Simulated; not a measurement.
P started on a Ga site in zincblende GaP, 64 atoms, charge +2

All numbers come from an electronic-structure code (PAW, plane waves, no spin–orbit coupling) at the single k point (¼, ¼, ¼) without its symmetry partners. The atoms were relaxed with PBEsol in a fixed cell; other functionals are single points on those atoms unless said otherwise. The valence top and gap of the host come from its small cell on a dense mesh, with the band extrema sought between the mesh points, lined up by the mean potential, PBEsol gap 1.45 eV, HSE06 gap 2.24 eV. The charge correction uses an assumed dielectric constant of 11.1.

Relaxed structure:

```
Ga P
1.0
    10.87698    0.00000    0.00000
     0.00000   10.87698    0.00000
     0.00000    0.00000   10.87698
Ga P
31 33
Cartesian
  0.0031 10.8725 10.8769
  0.0068 10.8759 5.4322
  0.0065 5.4277 0.0038
  0.0060 5.4339 5.4385
  5.4353 10.8759 0.0036
  5.4416 10.8754 5.4383
  5.4416 5.4339 0.0031
  2.7114 2.7038 10.8651
  2.7146 2.7071 5.3824
  2.7184 8.1599 0.0055
  2.7226 8.1556 5.4908
  8.1674 2.7108 0.0058
  8.1637 2.7145 5.4914
  8.1702 8.1626 0.0009
  8.1714 8.1637 5.3914
  2.7115 10.8603 2.7083
  2.7186 0.0007 8.1643
  2.7151 5.3778 2.7119
  2.7226 5.4860 8.1604
  8.1675 0.0009 2.7154
  8.1702 10.8727 8.1674
  8.1631 5.4861 2.7200
  8.1711 5.3868 8.1682
  10.8678 2.7039 2.7087
  0.0084 2.7108 8.1650
  0.0084 8.1600 2.7155
  0.0037 8.1625 8.1674
  5.3854 2.7076 2.7124
  5.4937 2.7149 8.1605
  5.4936 8.1555 2.7200
  5.3943 8.1634 8.1683
  5.4467 5.4389 5.4438
  1.3582 1.3508 1.3555
  1.3793 1.3718 6.8000
  1.3794 6.7952 1.3765
  1.3470 6.7944 6.7993
  6.8025 1.3718 1.3766
  6.8021 1.3392 6.7994
  6.8021 6.7945 1.3442
  6.7430 6.7355 6.7401
  4.0749 4.0671 1.3376
  4.1380 4.1303 6.7314
  4.0824 9.4919 1.3756
  4.0835 9.5275 6.7994
  9.4995 4.0747 1.3757
  9.5354 4.0757 6.7997
  9.5236 9.5161 1.3609
  9.5105 9.5027 6.8029
  4.0747 1.3329 4.0719
  4.0822 1.3707 9.4967
  4.1377 6.7269 4.1352
  4.0833 6.7948 9.5324
  9.4997 1.3706 4.0795
  9.5233 1.3564 9.5207
  9.5353 6.7949 4.0803
  9.5103 6.7982 9.5075
  1.3406 4.0672 4.0718
  1.3784 4.0747 9.4969
  1.3786 9.4919 4.0793
  1.3640 9.5160 9.5205
  6.7347 4.1301 4.1356
  6.8025 4.0756 9.5323
  6.8026 9.5276 4.0803
  6.8058 9.5026 9.5076
```

Chemical potentials μ are those of reference phases of the elements at zero temperature by the same functional (the usual solids, diamond for C, grey Sn, and the molecules H2, N2, O2, F2, Cl2, Br2 and S8).

```csv
functional,E(defect) − E(host) − Σ nμ + q·E_VBM (eV),monopole (eV),alignment (eV),formation energy at E_F = VBM (eV),moment (μB),"wall time, shared host"
PBEsol,0.88,0.68,-0.11,1.45,0 (no spin),4.7 s on NVIDIA GB200 (relaxation)
HSE06,0.29,0.68,-0.09,0.88,0 (no spin),21 s on NVIDIA GB200
```

Task: How does the monopole term follow by hand for this cubic cell?

Result: q²·α·e²/(4πε₀)/(2εL) with the Madelung constant α = 2.837 and e²/4πε₀ = 14.40 eV·Å: 4 × 2.837 × 14.40 / (2 × 11.1 × 10.877) = 0.68 eV.

HSE06 one-electron levels near the gap (the ten most localised at most), from the host's valence top, not corrected for the charge's images:

```tsv
level (eV)	spin	filling	atoms sharing it	element of the atom with most weight
-0.27	both	2.00	49.8	spread
-0.27	both	2.00	49.8	spread
1.80	both	0.00	14.6	P
2.32	both	0.00	22.4	spread
2.32	both	0.00	22.4	spread
2.46	both	0.00	15.6	P
```

All elements are taken at their own reference at once; growth conditions shift these energies, within the limits that competing phases set.

One k point and a cell of this size can leave errors of several tenths of an eV in such numbers.
